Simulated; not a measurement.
# Single point on NaFeB₂

This is model NaFeB₂ built from the Cu3Au structure, one site taken by a third element and then distorted, one atom being moved towards a neighbour.

Level of theory: DFT, PBE, all-electron full-potential LAPW, scalar-relativistic valence, Dirac core shells, point nucleus. Coarse mesh: 2×2×2 (half-step shift), σ = 0.15 eV (Fermi–Dirac). In metals such a mesh can move stress, forces and moments by their own size. No spin polarisation. So it leaves out the moments that atoms of Fe often carry.

```
Na Fe B
1.0
     3.40153   -0.04378   -0.00379
    -0.04378    3.36727   -0.03505
    -0.00379   -0.03505    3.34789
Na Fe B
1 1 2
Cartesian
  1.4940 3.2152 0.5568
  1.4308 4.8480 2.1780
  3.1128 3.1632 2.2539
  3.1198 4.9333 0.5858
```

Q: What forces and pressure does this calculation give?

A: 
```
atom  Fx (eV/Å)  Fy (eV/Å)  Fz (eV/Å)
 Na1     -0.682     -0.043     -0.224
 Fe2      0.094      0.221      0.128
  B3      0.418     -0.205     -0.210
  B4      0.169      0.027      0.307
```

Stress (GPa; xx, yy, zz, yz, xz, xy; compression positive): 1.63, 4.45, 5.70, 1.79, -0.25, 1.27.

```
Pressure      : 3.93 GPa
Largest force : 0.719 eV/Å
```
